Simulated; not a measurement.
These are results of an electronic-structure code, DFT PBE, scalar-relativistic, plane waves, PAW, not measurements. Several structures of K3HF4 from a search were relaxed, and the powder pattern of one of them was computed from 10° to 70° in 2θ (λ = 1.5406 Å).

Cu Kα1 powder pattern (kinematic, no thermal factors).
```
2θ (°)  relative intensity
 13.39                  23
 21.57                   5
 25.47                   1
 26.96                  40
 28.12                 100
 28.76                   2
 29.61                  18
 31.62                  20
 34.78                   3
 36.13                  14
 36.23                   8
 38.60                   6
 40.76                   8
 40.94                   1
 41.66                   5
 43.95                  17
 44.81                   6
 46.15                   2
 46.57                   9
 46.73                  15
 47.38                  28
 50.25                  10
 52.32                  10
 52.48                   3
 55.14                   6
 55.58                   1
 55.73                   2
 58.15                   6
 59.56                   7
 60.18                   5
 60.32                   1
 60.45                   2
 61.48                   4
 62.16                   2
 63.71                   4
 64.11                   2
 64.57                   3
 66.03                   3
 67.40                   2
```

**Question.** Which structure gives it?
1.

Space group Pmmm (No. 47). a = 3.450 Å, b = 3.593 Å, c = 11.517 Å, α = 90.00°, β = 90.00°, γ = 90.00°
```json
{"atom": "K", "site": "2q", "symmetry": "mm2", "x": "0.0000", "y": "0.0000", "z": "0.7059"}
{"atom": "K", "site": "1e", "symmetry": "mmm", "x": "0.0000", "y": "0.5000", "z": "0.0000"}
{"atom": "H", "site": "1h", "symmetry": "mmm", "x": "0.5000", "y": "0.5000", "z": "0.5000"}
{"atom": "F", "site": "2s", "symmetry": "mm2", "x": "0.5000", "y": "0.0000", "z": "0.1339"}
{"atom": "F", "site": "2t", "symmetry": "mm2", "x": "0.5000", "y": "0.5000", "z": "0.4003"}
```

2.

Space group Pm (No. 6). a = 3.410 Å, b = 3.603 Å, c = 11.503 Å, α = 90.00°, β = 90.53°, γ = 90.00°
```
atom  site  symmetry       x       y       z
   K    1b         m  0.9962  0.5000  0.6984
   K    1b         m  0.0048  0.5000  0.2676
   K    1a         m  0.0019  0.0000  0.9796
   H    1a         m  0.4968  0.0000  0.5012
   F    1a         m  0.5065  0.0000  0.1569
   F    1a         m  0.5001  0.0000  0.4090
   F    1b         m  0.5002  0.5000  0.8762
   F    1a         m  0.4936  0.0000  0.6112
```

3.

Space group Cmmm (No. 65). a = 8.848 Å, b = 9.937 Å, c = 4.117 Å, α = 90.00°, β = 90.00°, γ = 90.00°
| atom | site | symmetry | x | y | z |
| --- | --- | --- | --- | --- | --- |
| K | 4e | ..2/m | 0.2500 | 0.2500 | 0.0000 |
| K | 2c | mmm | 0.5000 | 0.0000 | 0.5000 |
| H | 2d | mmm | 0.0000 | 0.0000 | 0.5000 |
| F | 4i | m2m | 0.5000 | 0.1535 | 0.0000 |
| F | 4h | 2mm | 0.8682 | 0.0000 | 0.5000 |

**Answer.** 3. Its strongest line, at 2θ = 28.12°, has d = λ/(2 sin θ) = 3.170 Å and is the (0 2 1) reflection of the conventional Cmmm cell with a = 8.848 Å, b = 9.937 Å, c = 4.117 Å. The others have their strongest lines at 29.2° (Pm); 29.3° (Pmmm). In energy it lies 91 meV/atom above the lowest of those shown.

These are computed cells and needn't be stable.

Time and hardware: 3 of the runs behind this (PBE cell relaxation; inputs of 8 atoms) needed 73 s to 2.4 min of wall time each, on one thread of Intel Xeon Platinum 8259CL (Skylake/Cascade Lake). Launch command: `dft run input.yaml --threads 1 --pin off --max-ram 2560MiB --backend cpu --events-out ev --progress --plain --runs-dir out`. The hosts were shared with other jobs. The program was a development build.
